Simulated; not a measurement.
All numbers below come from DFT PBE, scalar-relativistic, plane waves, PAW. Settings: cutoff 420 eV, Γ-centred meshes spaced at most about 0.3 Å⁻¹, and about 0.25 Å⁻¹ or finer for metals (2π included), Gaussian smearing. No spin polarisation.

Temperature and zero-point effects are left out.

Two relaxed structures of CaZr₂N₂:

A.

```cif
data_structure
_symmetry_space_group_name_H-M 'I4/mmm'
_symmetry_Int_Tables_number 139
_cell_length_a 3.2580
_cell_length_b 3.2580
_cell_length_c 14.8911
_cell_angle_alpha 90.000
_cell_angle_beta 90.000
_cell_angle_gamma 90.000
_cell_volume 158.07
loop_
_atom_site_label
_atom_site_type_symbol
_atom_site_symmetry_multiplicity
_atom_site_Wyckoff_symbol
_atom_site_fract_x
_atom_site_fract_y
_atom_site_fract_z
_atom_site_occupancy
Ca1 Ca 2 a 0.00000 0.00000 0.00000 1
Zr1 Zr 4 e 0.50000 0.50000 0.17712 1
N1 N 4 e 0.50000 0.50000 0.32752 1
```

B.

```cif
data_structure
_symmetry_space_group_name_H-M 'Immm'
_symmetry_Int_Tables_number 71
_cell_length_a 3.4604
_cell_length_b 4.5384
_cell_length_c 10.4843
_cell_angle_alpha 90.000
_cell_angle_beta 90.000
_cell_angle_gamma 90.000
_cell_volume 164.65
loop_
_atom_site_label
_atom_site_type_symbol
_atom_site_symmetry_multiplicity
_atom_site_Wyckoff_symbol
_atom_site_fract_x
_atom_site_fract_y
_atom_site_fract_z
_atom_site_occupancy
Ca1 Ca 2 a 0.00000 0.00000 0.00000 1
Zr1 Zr 4 i 0.00000 0.00000 0.68912 1
N1 N 4 j 0.50000 0.00000 0.81882 1
```

Question: Which is lower in energy, and by how much?

Answer: A is lower, by 38 meV/atom. A has space group I4/mmm (No. 139), 15.8 Å³/atom and no gap on its mesh; B has space group Immm (No. 71), 16.5 Å³/atom and no gap. Counting N atoms around Ca and Zr (those within 1.25 times the shortest such distance or 1.15 times the sum of covalent radii, 1.27 where that leaves under three), A has Ca 2, Zr 5 and B has Ca 4, Zr 4. The denser one is the lower, and pressure would at first widen the difference. In A, Ca is surrounded by 2 N at 2.57 Å, 4 Ca at 3.26 Å and 8 Zr at 3.50 Å; around Zr lie 5 N at 2.24–2.30 Å, 8 Zr at 3.17–3.26 Å and 4 Ca at 3.50 Å; N is surrounded by 5 Zr at 2.24–2.30 Å and 1 Ca at 2.57 Å. In B, around Ca lie 4 N at 2.57 Å, 2 Zr at 3.26 Å, 2 Ca at 3.46 Å and 8 Zr at 3.47 Å; Zr is surrounded by 4 N at 2.20–2.27 Å, 4 Zr at 3.13 Å, 1 Ca at 3.26 Å, 2 Zr at 3.46 Å and 4 Ca at 3.47 Å; N has 4 Zr at 2.20–2.27 Å and 2 Ca at 2.57 Å. Both come from invented guesses. The lowest form computed isn't among them: it has space group P6_3mc (No. 186), 15.9 Å³/atom and lies 5 meV/atom below the best shown.

Cells relaxed within their symmetry can be saddle points. Some types were kept out of the candidates beforehand, so the set may lack a known form.
